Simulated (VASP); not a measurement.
In ZnO (zinc blende type) the Zn atom of the primitive cell, with all its periodic images, is moved by 0.06 Å along [111].

```
Zn O
1.0
     0.00000    2.31000    2.31000
     2.31000    0.00000    2.31000
     2.31000    2.31000    0.00000
Zn O
1 1
Cartesian
  0.0346 0.0346 0.0346
  1.1550 1.1550 1.1550
```

Computed with HSE06, plane waves, standard recommended PAW potentials in VASP.

Cutoff 520 eV; orbitals from an earlier step on the same cell; potentials Zn O; PREC = Accurate; HFSCREEN = 0.208; HFRCUT = 0; PRECFOCK = Normal; k-mesh 4×4×4 Γ-centred; Fermi–Dirac smearing of 0.05 eV; no spin polarisation.

(1) What force results?

Results:

(1) The force on it along the displacement is -0.4683 eV/Å, a force constant of 7.81 eV/Å². The cell stands under a pressure of -3.1 GPa, which shifts the constant from its value at the relaxed volume. A one-sided step along [111] also holds the cubic anharmonicity.

```json
{"atom": "Zn1", "Fx (eV/Å)": "-0.2704", "Fy (eV/Å)": "-0.2704", "Fz (eV/Å)": "-0.2704"}
{"atom": "O2", "Fx (eV/Å)": "0.2704", "Fy (eV/Å)": "0.2704", "Fz (eV/Å)": "0.2704"}
```

The k-mesh is coarse, so these values belong to this mesh and can lie far from the converged ones. This cubic structure is a model: it isn't the usual form of the substance at ambient conditions, and such phases are metastable or hypothetical. Potentials made with PBE were used with another functional.

Cost: the VASP run behind this (2 atoms in its input) took 4.7 min on one MPI rank (processor not recorded). Launch command: `vasp_std`. The host was shared, so the time is rough.
